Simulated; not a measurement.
Input

```yaml
crystal:
  lattice:
    - [3.0662744565, 0.0, 0.0]
    - [-1.5331372283, 2.6554715743, 0.0]
    - [0.0, 0.0, 4.7534533295]
  atoms:
    - { symbol: Ge, position: [0.3333333333, 0.6666666667, 0.25] }
    - { symbol: Ge, position: [0.6666666667, 0.3333333333, 0.75] }
hamiltonian:
  xc: pbe
  pseudopotentials:
    kind: paw_fr
    paw:
      Ge: "pseudopotentials/Ge.paw"
basis:
  ecutwfc: 420
  fft_grid_basis: typed
kpoints:
  mp_grid: { grid: [12, 12, 7], shift: [0, 0, 0] }
magnetization:
  noncollinear: true
  spin_orbit: true
scf:
  occupations: { method: fermi_dirac, width: 0.1 }
```

Terminal output

```
Engine: dft, x86_64-unknown-linux-gnu
Pseudopotentials: kind: paw_fr
Pseudopotential: Ge, paw_fr, valence charge 14, recommended cutoff 420 eV (normal) 
Functional definition: PBE
  parameter kappa = 0.804
  parameter beta = 0.06672455060314922
  exchange = pbe_x(kappa = kappa, mu = beta*pi^2/3)
  correlation = pbe_c(beta = beta)
non-collinear run that drives no moment, with spin-orbit: no starting moment large enough to seed its density (crystal.atoms[].spin), no starting occupations that ask for one, no magnetisation constraint and no magnetic field, so the semilocal B_xc is pinned to zero
Crystal: 2 atoms, lattice volume = 38.705 Å³
Basis set: ecut = 420 eV, 747 PW (Γ)
Bands: 36, of which v1, the nominal top of the filled ones, is band 28 counted from 1 (27 counted from 0)
Symmetry: 24 space group operations + 24 with time reversal
Magnetic group: BNS 194.264 (UNI 1494), of the structure as read, at distance tolerance 3.4e-5 Å
k-points: 76 of 1008
Projection manifold: j_resolved (fully-relativistic pseudo-atomic orbitals)
Non-local potential: Ge, projectors of the file, l = 0: 2, l = 1: 4, l = 2: 6, l = 3: 2
PAW form: soft (Blöchl's): semilocal exchange-correlation on the pseudo side does not see the compensation charge
PAW one-centre angular grid: Ge, 590 points (default); XC on 64 Gauss nodes
Initial density: superposition of atomic densities (chi_scale 0.1, normalization cell)
Initial wavefunctions: pseudopotential atomic-orbital guess
Functional: x = pbe(κ = 0.804, μ = 0.2195149727645171), c = pbe(β = 0.06672455060314922)
SCF iter   1: F=—  HF=-8589.539653 eV  |F-HF|=—  |Δ(HF+E_count)|=         —  Δρ=1.20e-2  dr2=5.75e-2  dr2_m=0.00e0 (ungated)  ethr=3.10e-3  |M|=0.00e0 ∫|m|=0.00e0 μB  |m|>n=0.0e0 m-floor=0.0e0 τ_xc=0.0e0  β_m=0.30  ⟨swp⟩=6.9  Hψ=6237  notcnv=0
SCF iter   2: F=—  HF=-8589.531436 eV  |F-HF|=—  |Δ(HF+E_count)|=   8.22e-3  Δρ=9.69e-3  dr2=3.69e-2  dr2_m=0.00e0 (ungated)  ethr=2.05e-4  |M|=0.00e0 ∫|m|=0.00e0 μB  |m|>n=0.0e0 m-floor=0.0e0 τ_xc=0.0e0  β_m=0.61  ⟨swp⟩=1.0  Hψ=1672  notcnv=0  defer=4
SCF iter   3: F=—  HF=-8589.520405 eV  |F-HF|=—  |Δ(HF+E_count)|=   1.10e-2  Δρ=1.14e-3  dr2=5.59e-4  dr2_m=0.00e0 (ungated)  ethr=1.32e-4  |M|=0.00e0 ∫|m|=0.00e0 μB  |m|>n=0.0e0 m-floor=0.0e0 τ_xc=0.0e0  β_m=0.64  ⟨swp⟩=2.7  Hψ=2216  notcnv=0  defer=4
SCF iter   4: F=—  HF=-8589.520354 eV  |F-HF|=—  |Δ(HF+E_count)|=   5.11e-5  Δρ=1.73e-4  dr2=4.27e-6  dr2_m=0.00e0 (ungated)  ethr=2.00e-6  |M|=0.00e0 ∫|m|=0.00e0 μB  |m|>n=0.0e0 m-floor=0.0e0 τ_xc=0.0e0  β_m=0.82  ⟨swp⟩=2.0  Hψ=2372  notcnv=0  defer=4
SCF iter   5: F=—  HF=-8589.520366 eV  |F-HF|=—  |Δ(HF+E_count)|=   1.17e-5  Δρ=5.12e-5  dr2=9.96e-7  dr2_m=0.00e0 (ungated)  ethr=1.52e-8  |M|=0.00e0 ∫|m|=0.00e0 μB  |m|>n=0.0e0 m-floor=0.0e0 τ_xc=0.0e0  β_m=0.76  ⟨swp⟩=2.0  Hψ=2396  notcnv=0  defer=6
SCF iter   6: F=-8589.520364 eV  HF=-8589.520364 eV  |F-HF|=2.62e-8  |Δ(HF+E_count)|=   1.31e-6  Δρ=8.84e-6  dr2=1.90e-8  dr2_m=0.00e0 (ungated)  ethr=3.57e-10  |M|=0.00e0 ∫|m|=0.00e0 μB  |m|>n=0.0e0 m-floor=0.0e0 τ_xc=0.0e0  ⟨swp⟩=1.0  Hψ=4044  notcnv=0
SCF 1 converged in 6 iterations: F = -8589.520364 eV  dr2 = 1.90e-8
SCF converged after 6 iterations
Magnetization: |M| = 0.0000 μB,  M = (+0.0000, +0.0000, +0.0000) μB
Absolute magnetization: 0.0000 μB (∫|m|)
  site 0: m = (+0.0000, +0.0000, +0.0000) μB, |m| = 0.0000 μB  (R = 1.22 Å)
  site 1: m = (+0.0000, +0.0000, +0.0000) μB, |m| = 0.0000 μB  (R = 1.22 Å)
Free energy (F): -8589.520364 eV
Harris-Foulkes:  -8589.520364 eV  (|F-HF|=2.62e-8)
Internal energy: -8589.492347 eV  (E = F + TS)
E sigma→0 (E₀):  -8589.506356 eV
Entropy (-TS):   -0.028017 eV (-14.009 meV/atom)
Fermi energy:    10.752990 eV
--- Per-component energies (eV) ---
  E_band       = -235.639220
  E_kinetic    = 219.749900
  E_local      = -4296.622288  (includes V_loc(G=0)·N_el)
  E_nonlocal   = 829.966019
  E_hartree    = 1875.792681
  E_xc         = -150.986749
  E_vxc        = -128.712500  (∫ρ·V_xc dr)
  E_paw        = -4032.421104  (= ΣΔE_a)
  E_vpaw       = -611.595195  (= ΣTr[D̂ρ^β])
  E_aug_tail   = 0.000704  (compensation charges beyond the density's cutoff)
  E_ewald      = -3034.971510
  E_smearing   = -0.028017  (= −TS)
  E_closure    = 0.000000  (closes the sum)
  Σ components = -8589.520364   (vs F -8589.520364, Δ=0.00e0)
```

Cost: the run behind this (2 atoms in its input) needed 16 s of wall time on one thread (processor not recorded). The program was a development build.
